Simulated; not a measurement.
## In₇S: competing structures

Method: DFT PBE, scalar-relativistic, plane waves, PAW. Settings: cutoff 420 eV, Γ-centred meshes spaced at most about 0.3 Å⁻¹, and about 0.25 Å⁻¹ or finer for metals (2π included), Gaussian smearing. No spin polarisation.

Energies over the elements count from the elements' standard structures at the same level, with no fitted energy shifts.

All energies are static (0 K, no zero-point motion). Only the structures computed here compete, so a lower one can exist. The k mesh leaves some 4 meV/atom of noise in the energy of each metallic cell. The reference form of S is held partly by dispersion forces, which this level lacks.

Invented guesses were relaxed alike, and ends that match in structure were merged. ΔE counts from the first row. Coordination counts In atoms around S (those within 1.25 times the shortest such distance or 1.15 times the sum of covalent radii, 1.27 where that leaves under three; a plus sign parts nearer from farther groups; the shortest distance is added where it exceeds 1.18 times the sum of covalent radii). The ends were matched against large subsets of the Crystallography Open Database and the Materials Project, so a missing match doesn't prove that a structure is unreported.

```csv
#,reached from,type and space group,atoms,Å³/atom,coordination,ΔE (meV/atom),gap on mesh (eV),in databases
1,a cell proposed by chemical analogy,P-3m1 (No. 164),16,28.2,S 3,0,0.00,no match
2,a cell proposed by chemical analogy,P4/nmm (No. 129),16,27.1,S 6,4,0.00,no match
3,Mg7Ga type (P-6m2),P-6m2 (No. 187),8,26.5,S 12 from 3.3 Å,58,0.00,no match
4,LiPd7 type (Fm-3m),Fm-3m (No. 225),8,26.9,S 12 from 3.4 Å,58,0.00,no match
5,a cell proposed by chemical analogy,Im-3m (No. 229),8,26.5,S 8+6 from 3.3 Å,70,0.00,no match
6,random cell,P4/mmm (No. 123),8,29.0,S 4,81,0.00,no match
```

The first two are tied within the noise. The first: Space group P-3m1 (No. 164), trigonal, a = 3.689 Å, c = 38.316 Å. In on its first site is surrounded by 3 S at 2.53 Å and 1 In at 2.83 Å; around In on its second site lie 3 In at 3.32 Å, 3 S at 3.60 Å and 6 In at 3.69 Å; In on its third site is surrounded by 6 In at 3.24–3.32 Å and 6 In at 3.69 Å; In on its fourth site has 6 In at 3.22–3.24 Å and 6 In at 3.69 Å; S has 3 In at 2.53 Å and 3 In at 3.60 Å; 3 more sites not described. Its energy over the elements is −0.07 eV/atom. A negative formation energy is needed for stability but isn't enough: competing phases decide. An observed structure of this formula, if there is one, may be missing.

Space group P-3m1 (No. 164). a = 3.689 Å, b = 3.689 Å, c = 38.316 Å, α = 90.00°, β = 90.00°, γ = 120.00°
```
atom  site  symmetry       x       y       z
  In    2c       3m.  0.0000  0.0000  0.9631
  In    2d       3m.  0.6667  0.3333  0.8519
  In    2c       3m.  0.0000  0.0000  0.7853
  In    2d       3m.  0.3333  0.6667  0.7214
  In    2d       3m.  0.6667  0.3333  0.6582
  In    2c       3m.  0.0000  0.0000  0.5950
  In    2d       3m.  0.6667  0.3333  0.4682
   S    2d       3m.  0.3333  0.6667  0.9275
```

The second: Space group P4/nmm (No. 129), tetragonal, a = 4.077 Å, c = 26.118 Å. In on its first site has 10 In at 3.30–3.36 Å and 4 In at 4.08 Å; In on its second site is surrounded by 10 In at 3.30–3.36 Å and 4 In at 4.08 Å; around In on its third site lie 4 In at 3.20 Å, 5 In at 3.45–3.52 Å, 1 In at 3.78 Å and 4 In at 4.08 Å; S is surrounded by 6 In at 2.69–2.90 Å; 4 more sites not described. Counting In atoms around S, the first has S 3 and the second has S 6. Cells relaxed within their symmetry can be saddle points.
